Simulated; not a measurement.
**Two states of Ba$_{2}$ZnOsO$_{6}$**

```yaml
crystal:
  lattice:
    - [0.00000, 4.00317, 4.00317]
    - [4.00317, 0.00000, 4.00317]
    - [4.00317, 4.00317, 0.00000]
  atoms:
    - { symbol: Os, position: [0.00000, 0.00000, 0.00000] }
    - { symbol: Zn, position: [0.50000, 0.50000, 0.50000] }
    - { symbol: Ba, position: [0.25000, 0.25000, 0.25000] }
    - { symbol: Ba, position: [0.75000, 0.75000, 0.75000] }
    - { symbol: O, position: [0.76479, 0.23521, 0.23521] }
    - { symbol: O, position: [0.23521, 0.76479, 0.76479] }
    - { symbol: O, position: [0.23521, 0.76479, 0.23521] }
    - { symbol: O, position: [0.76479, 0.23521, 0.76479] }
    - { symbol: O, position: [0.23521, 0.23521, 0.76479] }
    - { symbol: O, position: [0.76479, 0.76479, 0.23521] }
```

Single point with PBE. Cutoff 420 eV, PAW datasets, 5×5×5 Γ-centred k mesh, fermi-dirac filling (width 0.084 eV).

State A: no moments (no spin polarisation). State B: Os1 up (collinear spin).

Question: Compare the two self-consistent states.

Answer: State B is lower by 10.9 meV an atom at zero smearing; in free energy at this smearing B lies -7.8 meV an atom from A.

```json
{"state": "A", "free energy (meV/atom)": "7.8", "largest moment in a small sphere (μB)": "0.00", "net moment (μB/cell)": "0.00", "gap on mesh (eV)": "metal", "pressure (GPa)": "12.1", "largest force (eV/Å)": "1.59"}
{"state": "B", "free energy (meV/atom)": "0.0", "largest moment in a small sphere (μB)": "0.76", "net moment (μB/cell)": "1.93", "gap on mesh (eV)": "metal", "pressure (GPa)": "12.6", "largest force (eV/Å)": "1.64"}
```

Origin: a known structure type with other elements, at an estimated volume, so it need not be a known compound. Caveats: the Fermi level lies in a narrow band between gaps, which spin or distortion may split; atoms or cell far from equilibrium; correlation that this level lacks may open a gap in such a compound.

Of two timed runs behind this (inputs of 10 atoms), the shorter took 38 s of wall time and the longer 55 s, on 2 threads (processor not recorded). The program was a development build.
